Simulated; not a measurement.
A relaxed cell of CdTe is given with its symmetry left out. The cell was found from a structure generator's guess, not taken from experiment.

The calculation used DFT PBE+D3(BJ), scalar-relativistic, plane waves, PAW. Cutoff 420 eV, Γ-centred mesh, Gaussian smearing, no spin polarisation.

This is a two-dimensional sheet: the third axis spans vacuum and isn't periodic.

```
CELL_PARAMETERS angstrom
3.02568 0.00000 0.00000
0.00000 3.02568 0.00000
0.00000 0.00000 31.57000
ATOMIC_POSITIONS crystal
Cd 0.00000 0.00000 0.23737
Te 0.00000 0.00000 0.33279
```

The zero of energy is the elements' standard structures at the same level; no fitted shifts are applied.

Q: What layer group does it have?

A: p4mm (No. 55). In-plane cell: a = 3.026 Å, b = 3.026 Å, γ = 90.0°, thickness 3.01 Å between the outermost nuclei. Cd at height 0.00 Å has 1 Te at 3.01 Å and 4 Cd at 3.03 Å; Te at height 3.01 Å has 1 Cd at 3.01 Å and 4 Te at 3.03 Å.

Q: How far does it lie from the elements in energy?

A: +0.27 eV/atom. A positive value: parting into the elements would lower its energy.

Q: Is it a metal?

A: Yes, bands cross the Fermi level on the 18×18×1 mesh.

The last run used an 18×18×1 mesh for its 2-atom cell and Gaussian smearing of 0.10 eV. Spin–orbit coupling, which can matter for Te, is left out. A structure relaxed within its symmetry needn't be a true minimum.

Wall-clock times with 2 atoms in the input, where recorded: PBE+D3(BJ) single point, 12 s; PBE+D3(BJ) cell relaxation (2 runs), 67 s to 3.2 min each. They ran on one thread of Intel Xeon Platinum 8488C (Sapphire Rapids). This isn't a like-for-like benchmark. The hosts were shared, and the program was a development build.
